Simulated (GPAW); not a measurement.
Runs of GPAW 26.7.0 on ZrB. It takes space group Pmm2 (No. 25, orthorhombic). The conventional cell has a = 3.306 Å, b = 3.355 Å, c = 2.943 Å, α = 90.00°, β = 90.00°, γ = 90.00°. Around Zr (site symmetry mm2) lie 8 B at 2.60 to 2.99 Å and 2 Zr at 2.94 Å. B (site symmetry mm2) is surrounded by 8 Zr at 2.60 to 2.99 Å and 2 B at 2.94 Å. The cell was built by a generator and needn't be a form met in nature.

| level | potentials or basis | spin | k mesh | band points | spin axis theta (degrees) | spin axis phi (degrees) | soc after scf | older calculator (legacy_gpaw) | pressure (GPa) | largest force (eV/Å) |
| --- | --- | --- | --- | --- | --- | --- | --- | --- | --- | --- |
| RPBE | the program's PAW data sets (release 1.2.1) made for this functional, pw | off | 7 × 7 × 8 | 100 | - | - | - | - | -14.2 | (a) |
| LDA | the program's PAW data sets (release 1.2.1) made for this functional, pw | off | 8 × 8 × 9 | 80 | - | - | - | - | -22.7 | 0.11 |
| LDA | the program's PAW data sets (release 1.2.1) made for this functional, pw | SOC, no magnetisation | 8 × 8 × 9 | 80 | 90 | 45 | second variation | - | -22.7 | 0.11 |
| optB88-vdW | GPAW PAW data sets (gpaw-data 1.2.1), pw | off | 7 × 7 × 8 | 100 | - | - | - | yes | - | 0.12 |
| BLYP | PAW data sets generated in the run's folder for this functional, pw | off | 7 × 7 × 8 | 100 | - | - | - | - | (b) | - |
| LDA | the program's PAW data sets (release 1.2.1) made for this functional, pw | off | 7 × 7 × 8 | 100 | - | - | - | - | -22.6 | 0.10 |
| PW91 | PAW data sets generated in the run's folder for this functional, pw | off | 7 × 7 × 8 | 100 | - | - | - | - | -16.5 | 0.14 |
| r2SCAN | GPAW PAW data sets (gpaw-data 1.2.1), pw | off | 7 × 7 × 8 | 100 | - | - | - | - | -16.5 | 0.14 |

Alike in all rows: task band structure; cell as given; cutoff (eV) 800; smearing fermi-dirac 0.05 eV.

Problem. Estimate the missing entries.

Solution. (a) 0.22; (b) -11.9.

Caveats: the PAW data sets were made with another functional, which shifts forces and pressure a little (some runs); spin-orbit coupling was added after a scalar SCF, so levels and gaps hold it while energy, forces, pressure and moments don't (some runs).

Wall times with 2 atoms in the input: optB88-vdW band structure, 73 s; RPBE band structure, 77 s; BLYP band structure, 77 s; PW91 band structure, 78 s; LDA band structure (3 runs), 75 to 85 s each; r2SCAN band structure, 3.8 min. They ran on one thread of Arm Neoverse V1. The times give a sense of scale, and aren't a controlled comparison. The hosts were shared with other jobs, which can slow a run.
